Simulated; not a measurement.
A MoS2 bilayer, stacking AA', relaxed with r2SCAN+rVV10. In-plane lattice: a = 3.172 Å, b = 3.172 Å, γ = 120.0°; thickness between the outer nuclei 9.34 Å. Mo is surrounded by 6 S at 2.40 Å; S is surrounded by 3 Mo at 2.40 Å.

```cif
data_structure
_symmetry_space_group_name_H-M 'P 1'
_symmetry_Int_Tables_number 1
_cell_length_a 3.1724
_cell_length_b 3.1724
_cell_length_c 43.3800
_cell_angle_alpha 90.000
_cell_angle_beta 90.000
_cell_angle_gamma 120.000
_cell_volume 378.09
loop_
_atom_site_label
_atom_site_type_symbol
_atom_site_fract_x
_atom_site_fract_y
_atom_site_fract_z
_atom_site_occupancy
Mo1 Mo 0.33333 0.66667 0.25088 1
S1 S 0.66667 0.33333 0.28676 1
S2 S 0.66667 0.33333 0.21503 1
Mo2 Mo 0.66667 0.33333 0.39457 1
S3 S 0.33333 0.66667 0.43043 1
S4 S 0.33333 0.66667 0.35870 1
```
Periodic in the plane only; c spans the vacuum.

The questions ask for values computed with a PAW code on this geometry. No spin polarisation and no zero-point or thermal motion; the cell was built from a prototype and may be hypothetical.

(1) What gap does r2SCAN give, and where are the band edges?

(2) How does the gap change from r2SCAN to LDA (12×12×1)?

(3) How does the gap change from r2SCAN to PBE (12×12×1)?

(4) How does the gap change from r2SCAN to HSE06 (6×6×1)?

(5) What does PBE0 give for the gap (6×6×1 mesh)?

(6) Roughly how does the cost of the LDA run (12×12×1) compare with r2SCAN's (12×12×1)?

## Answers

(1) r2SCAN gives an indirect gap of 1.31 eV, from Γ to K; the least direct gap is 1.78 eV at K.

(2) LDA gives an indirect gap of 1.21 eV, from Γ to K; the least direct gap is 1.67 eV at K. The gap differs by -0.10 eV from r2SCAN's.

(3) With PBE the valence top lies at Γ and the conduction bottom at K, 1.24 eV higher; the smallest vertical gap, at K, is 1.67 eV. The gap differs by -0.07 eV from r2SCAN's.

(4) HSE06 gives an indirect gap of 1.73 eV, from Γ to K; the least direct gap is 2.13 eV at K. The gap differs by +0.42 eV from r2SCAN's.

(5) PBE0 gives an indirect gap of 2.39 eV, from Γ to K; the least direct gap is 2.79 eV at K. The gap differs by +1.08 eV from r2SCAN's.

(6) About 0.4 times as much (40 core-seconds against 90 core-seconds, on 4 threads of Arm Neoverse N1 (shared host)).

The runs are scalar-relativistic, without spin-orbit coupling.

The meshes of the hybrids are coarse, so their gaps aren't converged to the digits shown.
